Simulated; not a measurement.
The calculation used DFT PBE, scalar-relativistic, plane waves, PAW. All cells share a 420 eV cutoff and Γ-centred k meshes spaced about 0.3 Å⁻¹ or finer (0.25 for metals, 2π included). No spin polarisation.

A search over trial structures of LaSi3S3 gave this relaxed cell.

```xyz
7
Lattice="4.1157 2.3762 2.3868 -4.1157 2.3762 2.3868 0.0000 -4.7524 2.3868" Properties=species:S:1:pos:R:3 pbc="T T T"
La    0.0000    0.0000    4.2773
Si   -1.4205    0.8201    1.6827
Si    1.4205    0.8201    1.6827
Si    0.0000   -1.6402    1.6827
S    -2.4630   -1.4220    4.2645
S     0.0000    2.8441    4.2645
S     2.4630   -1.4220    4.2645
```

Wave vectors count in units of this cell's reciprocal vectors.

Q: Is this structure dynamically stable?

A: No. The phonons at Γ go imaginary, to 62i cm⁻¹ at q = (0.00, 0.00, 0.00). (Phonon run: 6×6×6 k mesh, Gaussian smearing of 0.10 eV.) With atoms moved at random and symmetry off, it falls by 140 meV/atom into P1 (No. 1). Conventional cell: a = 5.428 Å, b = 5.637 Å, c = 5.822 Å, α = 112.8°, β = 92.3°, γ = 110.9°. Around La lie 6 S at 2.91–3.19 Å and 3 Si at 3.09–3.22 Å; Si on its first site has 1 S at 2.19 Å, 1 Si at 2.40 Å, 1 S at 2.42 Å, 1 Si at 2.95 Å and 1 La at 3.22 Å; Si on its second site has 2 S at 2.27–2.30 Å, 1 Si at 2.37 Å, 1 Si at 2.95 Å, 1 S at 2.96 Å and 1 La at 3.09 Å; around S on its first site lie 2 Si at 2.30–2.42 Å, 2 La at 2.91–2.92 Å and 1 Si at 2.91 Å; 3 more sites not described.

Space group P1 (No. 1). a = 5.428 Å, b = 5.637 Å, c = 5.822 Å, α = 112.79°, β = 92.29°, γ = 110.89°
| atom | site | symmetry | x | y | z |
| --- | --- | --- | --- | --- | --- |
| La | 1a | 1 | 0.4108 | 0.4224 | 0.3312 |
| Si | 1a | 1 | 0.8125 | 0.0781 | 0.6101 |
| Si | 1a | 1 | 0.5786 | 0.7733 | 0.9153 |
| Si | 1a | 1 | 0.8073 | 0.4932 | 0.9426 |
| S | 1a | 1 | 0.8265 | 0.2003 | 0.2542 |
| S | 1a | 1 | 0.2395 | 0.7774 | 0.1298 |
| S | 1a | 1 | 0.2359 | 0.1664 | 0.7278 |

An odd number of electrons in the primitive cell allows no gap without spin; a larger cell or a magnetic state could open one. Phonons of metals hang on the k mesh and the smearing.

Wall-clock times, where recorded: PBE cell relaxation (2 runs, 7 atoms), 54 to 64 s each on 1 to 4 threads; PBE phonon run, 91 s on 3 threads. They ran on Arm Neoverse V2. Launch command of the longest: `dft run input.yaml --threads 3 --pin off --max-ram 7680MiB --backend cpu --events-out ev --progress --plain --runs-dir out`. The times give a sense of scale, and aren't a controlled comparison. The hosts were shared with other jobs. The program was a development build.
